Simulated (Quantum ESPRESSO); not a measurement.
# SrO (Fm-3m): zone-centre phonons, part 3 of 4

Aim: the zone-centre modes of SrO (Fm-3m).

Quantum ESPRESSO 7.5; DFT LDA, scalar-relativistic, plane waves, JTH PAW pseudopotentials.

So far. Step 6 (Zone-centre analysis): The rule moves no optical mode by more than 0.1 cm⁻¹. Step 7 (The LO-TO splitting (1 0 0)): The field moves one mode, from 216 to 473 cm⁻¹; the others stay.

The database entry behind the starting cell differs from later determinations by our own check (about 0.5 % short), so it need not match the best structure at ambient conditions.

## 9. Linear response at Γ, volume × 0.94

It starts from a fresh copy of the ground state of step 8.

ph.in

```
phonons
 &inputph
    prefix='x',
    outdir='./tmp',
    fildyn='s.dyn',
    tr2_ph=1.0d-18,
    epsil=.true.,
 /
0.000000000000 0.000000000000 0.000000000000
```

Started as:

```
> OMP_NUM_THREADS=1 mpirun -n 4 ph.x -nk 4 -in ph.in > ph.out
```

Output:

```text
[banners, grids, parts of the stress and lines that vanish by symmetry left out]
[banner, memory and clock lines left out]
Program PHONON v.7.5

     ./tmp/x.save/

     file Sr.upf: wavefunction(s)  5S 0P 4D 0D renormalized
     file O.upf: wavefunction(s)  0S 2P 0P renormalized

     IMPORTANT: XC functional enforced from input :
     Exchange-correlation= PW
                           (   1   4   0   0   0   0   0)
     Any further DFT definition will be discarded
     Please, verify this is what you really want

     G-vector sticks info

     Check: negative core charge=   -0.000003
     Reading collected, re-writing distributed wavefunctions in ./tmp/

     Number and degeneracy of irreps per q-point
       N         xq(1)         xq(2)         xq(3)   N irreps
       1   0.000000000   0.000000000   0.000000000       2
        3   3

     Calculation of q =    0.0000000   0.0000000   0.0000000

     phonons

     bravais-lattice index     =            0
     lattice parameter (alat)  =       6.6249  a.u.
     unit-cell volume          =     205.6023 (a.u.)^3
     number of atoms/cell      =            2
     number of atomic types    =            2
     kinetic-energy cut-off    =      60.0000  Ry
     charge density cut-off    =     480.0000  Ry
     convergence threshold     =      1.0E-18
     beta                      =       0.7000
     number of iterations used =            4
     Exchange-correlation= PW
                           (   1   4   0   0   0   0   0)

     celldm(1)=    6.62493  celldm(2)=    0.00000  celldm(3)=    0.00000
     celldm(4)=    0.00000  celldm(5)=    0.00000  celldm(6)=    0.00000

     crystal axes: (cart. coord. in units of alat)
               a(1) = ( -0.7071  0.0000  0.7071 )
               a(2) = (  0.0000  0.7071  0.7071 )
               a(3) = ( -0.7071  0.7071  0.0000 )

     reciprocal axes: (cart. coord. in units 2 pi/alat)
               b(1) = ( -0.7071 -0.7071  0.7071 )
               b(2) = (  0.7071  0.7071  0.7071 )
               b(3) = ( -0.7071  0.7071 -0.7071 )

     Atoms inside the unit cell:

     Cartesian axes

     site n.  atom      mass           positions (alat units)
        1  Sr     87.6200   tau(    1) = (   -0.70711    0.70711    0.70711  )
        2  O      15.9990   tau(    2) = (    0.00000    0.00000    0.00000  )

     Computing dynamical matrix for
                    q = (   0.0000000   0.0000000   0.0000000 )

     49 Sym.Ops. (with q -> -q+G )

     G cutoff =  533.6340  (  36613 G-vectors)     FFT grid: ( 48, 48, 48)
     G cutoff =  266.8170  (  12939 G-vectors)  smooth grid: ( 36, 36, 36)
     number of k points=    29
                       cart. coord. in units 2pi/alat
        k(    1) = (   0.0000000   0.0000000   0.0000000), wk =   0.0039062
        k(    2) = (  -0.0883883   0.0883883  -0.0883883), wk =   0.0312500
        k(    3) = (  -0.1767767   0.1767767  -0.1767767), wk =   0.0312500
        [... further k-points left out ...]

     PseudoPot. # 1 for Sr read from file:
     ./pseudo/Sr.upf
     Pseudo is Projector augmented-wave + core cor, Zval = 10.0
     Shape of augmentation charge: SINC**2
     Using radial grid of 1068 points,  6 beta functions with:
                l(1) =   0
                l(2) =   0
                l(3) =   1
                l(4) =   1
                l(5) =   2
                l(6) =   2
     Q(r) pseudized with 0 coefficients

     PseudoPot. # 2 for O  read from file:
     ./pseudo/O.upf
     Pseudo is Projector augmented-wave + core cor, Zval =  6.0
     Shape of augmentation charge: SINC**2
     Using radial grid of  943 points,  4 beta functions with:
                l(1) =   0
                l(2) =   0
                l(3) =   1
                l(4) =   1
     Q(r) pseudized with 0 coefficients

     Mode symmetry, O_h (m-3m)  point group:

     Electric field:
     Dielectric constant
     Born effective charges as d Force / d E

     Atomic displacements:
     There are    2 irreducible representations

     Representation     1      3 modes -  To be done

     Representation     2      3 modes -  To be done

     Alpha used in Ewald sum =   2.8000

     Electric Fields Calculation

      iter #   1   av.it.:   6.2
      thresh= 1.000E-02 alpha_mix =  0.700 |ddv_scf|^2 =  2.721E-08

      iter #   2   av.it.:  11.4
      thresh= 1.649E-05 alpha_mix =  0.700 |ddv_scf|^2 =  1.218E-09

      iter #   3   av.it.:  11.4
      thresh= 3.490E-06 alpha_mix =  0.700 |ddv_scf|^2 =  2.926E-11

      iter #   4   av.it.:  11.4
      thresh= 5.409E-07 alpha_mix =  0.700 |ddv_scf|^2 =  1.051E-12

      iter #   5   av.it.:  11.1
      thresh= 1.025E-07 alpha_mix =  0.700 |ddv_scf|^2 =  1.789E-14

      iter #   6   av.it.:  11.3
      thresh= 1.337E-08 alpha_mix =  0.700 |ddv_scf|^2 =  4.825E-17

      iter #   7   av.it.:  11.1
      thresh= 6.946E-10 alpha_mix =  0.700 |ddv_scf|^2 =  2.447E-18

      iter #   8   av.it.:  11.3
      thresh= 1.564E-10 alpha_mix =  0.700 |ddv_scf|^2 =  2.570E-21

     End of electric fields calculation

          Dielectric constant in cartesian axis

          (       3.920512526      -0.000000000      -0.000000000 )
          (      -0.000000000       3.920512526      -0.000000000 )
          (      -0.000000000      -0.000000000       3.920512526 )

          Effective charges (d Force / dE) in cartesian axis without acoustic sum rule applied (asr)

           atom    1  Sr    Mean Z*:        2.51925
      Ex  (        2.51925       -0.00000        0.00000 )
      Ey  (        0.00000        2.51925        0.00000 )
      Ez  (       -0.00000        0.00000        2.51925 )
           atom    2  O     Mean Z*:       -2.51484
      Ex  (       -2.51484       -0.00000       -0.00000 )
      Ey  (       -0.00000       -2.51484        0.00000 )
      Ez  (       -0.00000        0.00000       -2.51484 )

          Effective charges Sum: Mean:        0.00441
              0.00441       -0.00000       -0.00000
             -0.00000        0.00441        0.00000
             -0.00000        0.00000        0.00441

          Effective charges (d Force / dE) in cartesian axis with asr applied:
           atom    1  Sr    Mean Z*:        2.51705
      E*x (        2.51705        0.00000        0.00000 )
      E*y (        0.00000        2.51705        0.00000 )
      E*z (        0.00000       -0.00000        2.51705 )
           atom    2  O     Mean Z*:       -2.51705
      E*x (       -2.51705       -0.00000       -0.00000 )
      E*y (       -0.00000       -2.51705       -0.00000 )
      E*z (       -0.00000        0.00000       -2.51705 )

     Representation #   1 modes #   1   2   3

     Self-consistent Calculation

      iter #   1   av.it.:   6.4
      thresh= 1.000E-02 alpha_mix =  0.700 |ddv_scf|^2 =  4.233E-07

      iter #   2   av.it.:  11.4
      thresh= 6.506E-05 alpha_mix =  0.700 |ddv_scf|^2 =  7.492E-09

      iter #   3   av.it.:  11.7
      thresh= 8.656E-06 alpha_mix =  0.700 |ddv_scf|^2 =  1.163E-10

      iter #   4   av.it.:  11.5
      thresh= 1.078E-06 alpha_mix =  0.700 |ddv_scf|^2 =  3.033E-13

      iter #   5   av.it.:  11.5
      thresh= 5.507E-08 alpha_mix =  0.700 |ddv_scf|^2 =  1.355E-15

      iter #   6   av.it.:  11.2
      thresh= 3.680E-09 alpha_mix =  0.700 |ddv_scf|^2 =  1.572E-17

      iter #   7   av.it.:  11.5
      thresh= 3.965E-10 alpha_mix =  0.700 |ddv_scf|^2 =  2.951E-19

     End of self-consistent calculation

     Convergence has been achieved

     Representation #   2 modes #   4   5   6

     Self-consistent Calculation

      iter #   1   av.it.:   6.7
      thresh= 1.000E-02 alpha_mix =  0.700 |ddv_scf|^2 =  3.752E-07

      iter #   2   av.it.:  11.6
      thresh= 6.125E-05 alpha_mix =  0.700 |ddv_scf|^2 =  2.442E-08

      iter #   3   av.it.:  11.3
      thresh= 1.563E-05 alpha_mix =  0.700 |ddv_scf|^2 =  7.585E-11

      iter #   4   av.it.:  11.4
      thresh= 8.709E-07 alpha_mix =  0.700 |ddv_scf|^2 =  3.243E-13

      iter #   5   av.it.:  11.2
      thresh= 5.695E-08 alpha_mix =  0.700 |ddv_scf|^2 =  1.935E-14

      iter #   6   av.it.:  10.7
      thresh= 1.391E-08 alpha_mix =  0.700 |ddv_scf|^2 =  2.691E-17

      iter #   7   av.it.:  11.5
      thresh= 5.187E-10 alpha_mix =  0.700 |ddv_scf|^2 =  8.292E-19

     End of self-consistent calculation

     Convergence has been achieved

     Number of q in the star =    1
     List of q in the star:
          1   0.000000000   0.000000000   0.000000000

          Dielectric constant in cartesian axis

          (       3.920512526      -0.000000000      -0.000000000 )
          (      -0.000000000       3.920512526      -0.000000000 )
          (      -0.000000000      -0.000000000       3.920512526 )

          Effective charges (d Force / dE) in cartesian axis without acoustic sum rule applied (asr)

           atom    1  Sr    Mean Z*:        2.51925
      Ex  (        2.51925       -0.00000        0.00000 )
      Ey  (        0.00000        2.51925        0.00000 )
      Ez  (       -0.00000        0.00000        2.51925 )
           atom    2  O     Mean Z*:       -2.51484
      Ex  (       -2.51484       -0.00000       -0.00000 )
      Ey  (       -0.00000       -2.51484        0.00000 )
      Ez  (       -0.00000        0.00000       -2.51484 )

          Effective charges Sum: Mean:        0.00441
              0.00441       -0.00000       -0.00000
             -0.00000        0.00441        0.00000
             -0.00000        0.00000        0.00441

          Effective charges (d Force / dE) in cartesian axis with asr applied:
           atom    1  Sr    Mean Z*:        2.51705
      E*x (        2.51705        0.00000        0.00000 )
      E*y (        0.00000        2.51705        0.00000 )
      E*z (        0.00000       -0.00000        2.51705 )
           atom    2  O     Mean Z*:       -2.51705
      E*x (       -2.51705       -0.00000       -0.00000 )
      E*y (       -0.00000       -2.51705       -0.00000 )
      E*z (       -0.00000        0.00000       -2.51705 )

     Diagonalizing the dynamical matrix

     q = (    0.000000000   0.000000000   0.000000000 )

 **************************************************************************
     freq (    1) =       0.043635 [THz] =       1.455520 [cm-1]
     freq (    2) =       0.043635 [THz] =       1.455520 [cm-1]
     freq (    3) =       0.043635 [THz] =       1.455520 [cm-1]
     freq (    4) =       7.554732 [THz] =     251.998744 [cm-1]
     freq (    5) =       7.554732 [THz] =     251.998744 [cm-1]
     freq (    6) =       7.554732 [THz] =     251.998744 [cm-1]
 **************************************************************************

     Mode symmetry, O_h (m-3m)  point group:

     freq (   1-   3) =          1.5  [cm-1]   --> T_1u G_15  G_4- I
     freq (   4-   6) =        252.0  [cm-1]   --> T_1u G_15  G_4- I
```

Elapsed: 66 s, on 4 MPI ranks of Arm Neoverse V2, shared host; 4.4 min of CPU time.

This step gave:

```yaml
miss_of_the_charge_sum_rule: 0.004410 e
largest_acoustic_frequency_at_the_zone_centre_before_the_sum_rule: 1.46 cm⁻¹
highest_optical_zone_centre_mode_no_lo_to_term: 252 cm⁻¹
lowest_optical_zone_centre_mode: 252 cm⁻¹
mean_high_frequency_dielectric_constant: 3.921
largest_born_charge_in_size_third_of_the_trace: 2.519 e
```

Born charge (rows field, columns displacement), before the sum rule (e), principal values of the symmetric part by kind of site:

| atom | atoms with these values | low | middle | high | mean |
| --- | --- | --- | --- | --- | --- |
| Sr1 | 1 | 2.52 | 2.52 | 2.52 | 2.52 |
| O2 | 1 | -2.51 | -2.51 | -2.51 | -2.51 |

In full for Sr1:

```
2.52 0.00 0.00
0.00 2.52 0.00
0.00 0.00 2.52
```

High-frequency dielectric tensor:

```
3.92 0.00 0.00
0.00 3.92 0.00
0.00 0.00 3.92
```

The highest optical mode without the LO-TO term lies at 252.0 cm⁻¹.

## 10. Self-consistent run for the response, volume × 0.97

scf.in

```
 &control
    calculation='scf',
    prefix='x',
    outdir='./tmp',
    pseudo_dir='./pseudo',
    tprnfor=.true.,
    tstress=.true.,
 /
 &system
    ibrav=0,
    nat=2,
    ntyp=2,
    ecutwfc=60.0,
    ecutrho=480.0,
    occupations='fixed',
    nbnd=10,
 /
 &electrons
    conv_thr=1.0d-12,
    mixing_beta=0.7,
    electron_maxstep=100,
 /
ATOMIC_SPECIES
 Sr     87.6200  Sr.upf
 O      15.9990  O.upf
CELL_PARAMETERS angstrom
    -2.505042438    0.000000000    2.505042438
     0.000000000    2.505042438    2.505042438
    -2.505042438    2.505042438    0.000000000
ATOMIC_POSITIONS crystal
 Sr     0.500000000   0.500000000   0.500000000
 O      0.000000000   0.000000000   0.000000000
K_POINTS automatic
 8 8 8 0 0 0
```

Started as:

```
> OMP_NUM_THREADS=1 mpirun -n 4 pw.x -nk 4 -in scf.in > scf.out
```

Output:

```text
[banners, grids, parts of the stress and lines that vanish by symmetry left out]
[banner, memory and clock lines left out]
Program PWSCF v.7.5

[...]
kinetic-energy cutoff     =      60.0000  Ry
     charge density cutoff     =     480.0000  Ry
     scf convergence threshold =      1.0E-12
[...]
Exchange-correlation= SLA PW NOGX NOGC
                           (   1   4   0   0   0   0   0)
[...]
48 Sym. Ops., with inversion, found
[...]
number of k points=    29
[...]
End of self-consistent calculation
[...]
highest occupied, lowest unoccupied level (ev):     8.3979   11.4905
!    total energy              =    -293.80349256 Ry
[...]
convergence has been achieved in  16 iterations
[...]
atom    1 type  1   force =    -0.00000000    0.00000000   -0.00000000
     atom    2 type  2   force =    -0.00000000   -0.00000000    0.00000000
     Total force =     0.000000     Total SCF correction =     0.000000
[...]
total   stress  (Ry/bohr**3)                   (kbar)     P=       31.69
[...]
XML data file, charge density, pseudopotentials, collected wavefunctions
```

Elapsed: 5.8 s, on 4 MPI ranks.

Numbers from this step:

```yaml
volume_per_atom: 15.72 Å³
pressure: 3.169 GPa
gap_on_the_k_mesh: 3.093 eV
```

## 11. Zone-centre response, volume × 0.97

It starts from a fresh copy of the ground state of step 10.

ph.in is that of step 9.

Started as:

```
> OMP_NUM_THREADS=1 mpirun -n 4 ph.x -nk 4 -in ph.in > ph.out
```

Output:

```text
[banners, grids, parts of the stress and lines that vanish by symmetry left out]
[banner, memory and clock lines left out]
Program PHONON v.7.5

[...]
Exchange-correlation= PW
                           (   1   4   0   0   0   0   0)
[...]
kinetic-energy cut-off    =      60.0000  Ry
     charge density cut-off    =     480.0000  Ry
     convergence threshold     =      1.0E-18
[...]
Exchange-correlation= PW
                           (   1   4   0   0   0   0   0)
[...]
q = (   0.0000000   0.0000000   0.0000000 )
     49 Sym.Ops. (with q -> -q+G )
     G cutoff =  544.9284  (  37509 G-vectors)     FFT grid: ( 48, 48, 48)
     G cutoff =  272.4642  (  13371 G-vectors)  smooth grid: ( 36, 36, 36)
     number of k points=    29
[...]
Mode symmetry, O_h (m-3m)  point group:
[...]
Dielectric constant
[...]
End of electric fields calculation
          Dielectric constant in cartesian axis
[...]
Ey  (       -0.00000        2.49497       -0.00000 )
      Ez  (        0.00000       -0.00000        2.49497 )
           atom    2  O     Mean Z*:       -2.49052
      Ex  (       -2.49052        0.00000        0.00000 )
      Ey  (        0.00000       -2.49052       -0.00000 )
      Ez  (        0.00000       -0.00000       -2.49052 )
          Effective charges Sum: Mean:        0.00445
[...]
Effective charges (d Force / dE) in cartesian axis with asr applied:
           atom    1  Sr    Mean Z*:        2.49274
[...]
atom    2  O     Mean Z*:       -2.49274
[...]
q = (    0.000000000   0.000000000   0.000000000 )
[...]
freq (    1) =      -0.018106 [THz] =      -0.603945 [cm-1]
     freq (    2) =      -0.018106 [THz] =      -0.603945 [cm-1]
     freq (    3) =      -0.018106 [THz] =      -0.603945 [cm-1]
     freq (    4) =       7.003881 [THz] =     233.624308 [cm-1]
     freq (    5) =       7.003881 [THz] =     233.624308 [cm-1]
     freq (    6) =       7.003881 [THz] =     233.624308 [cm-1]
[...]
Mode symmetry, O_h (m-3m)  point group:
     freq (   1-   3) =         -0.6  [cm-1]   --> T_1u G_15  G_4- I
     freq (   4-   6) =        233.6  [cm-1]   --> T_1u G_15  G_4- I
```

The job ended after 66 s (4 MPI ranks).

This step gave:

```yaml
miss_of_the_charge_sum_rule: 0.004450 e
largest_acoustic_frequency_at_the_zone_centre_before_the_sum_rule: -0.6 cm⁻¹
highest_optical_zone_centre_mode_no_lo_to_term: 233.6 cm⁻¹
lowest_optical_zone_centre_mode: 233.6 cm⁻¹
mean_high_frequency_dielectric_constant: 3.894
largest_born_charge_in_size_third_of_the_trace: 2.495 e
```

Born charge (rows field, columns displacement), before the sum rule (e), principal values of the symmetric part by kind of site:

| atom | atoms with these values | low | middle | high | mean |
| --- | --- | --- | --- | --- | --- |
| Sr1 | 1 | 2.50 | 2.50 | 2.50 | 2.50 |
| O2 | 1 | -2.49 | -2.49 | -2.49 | -2.49 |

In full for O2:

```
-2.49  0.00  0.00
 0.00 -2.49  0.00
 0.00  0.00 -2.49
```

The highest optical mode without the LO-TO term lies at 233.6 cm⁻¹, -18.4 from the run before.

## 12. Ground state, volume × 1.03

scf.in, as its differences from that of step 10:

```diff
@@ -26,5 +26,5 @@
 CELL_PARAMETERS angstrom
-    -2.505042438    0.000000000    2.505042438
-     0.000000000    2.505042438    2.505042438
-    -2.505042438    2.505042438    0.000000000
+    -2.555662994    0.000000000    2.555662994
+     0.000000000    2.555662994    2.555662994
+    -2.555662994    2.555662994    0.000000000
 ATOMIC_POSITIONS crystal
```

Started as:

```
> OMP_NUM_THREADS=1 mpirun -n 4 pw.x -nk 4 -in scf.in > scf.out
```

Output:

```text
[banners, grids, parts of the stress and lines that vanish by symmetry left out]
[banner, memory and clock lines left out]
Program PWSCF v.7.5

[...]
kinetic-energy cutoff     =      60.0000  Ry
     charge density cutoff     =     480.0000  Ry
     scf convergence threshold =      1.0E-12
[...]
Exchange-correlation= SLA PW NOGX NOGC
                           (   1   4   0   0   0   0   0)
[...]
48 Sym. Ops., with inversion, found
[...]
number of k points=    29
[...]
End of self-consistent calculation
[...]
highest occupied, lowest unoccupied level (ev):     7.7032   10.8488
!    total energy              =    -293.80360794 Ry
[...]
convergence has been achieved in  18 iterations
[...]
atom    1 type  1   force =    -0.00000000    0.00000000    0.00000000
     atom    2 type  2   force =     0.00000000   -0.00000000    0.00000000
     Total force =     0.000000     Total SCF correction =     0.000000
[...]
total   stress  (Ry/bohr**3)                   (kbar)     P=      -31.19
[...]
XML data file, charge density, pseudopotentials, collected wavefunctions
```

The job ended after 6.6 s (4 MPI ranks; 26 s of CPU time).

Read from the output:

| Item | Value |
| --- | --- |
| volume per atom | 16.69 Å³ |
| pressure | -3.119 GPa |
| gap on the k-mesh | 3.146 eV |

(Continued in part 4 of 4.)

[Host names and launcher messages were left out of these logs when they were recorded.]

[Logs are printed without paths, hosts, clocks, repeated set-up lines and the standing remarks that a program may print on its own settings, such as how far it seeks lower states.]

[Hosts, paths, dates, database ids (printed as entryN), source tags and the programs' standing remarks are cut or masked in the printed files.]
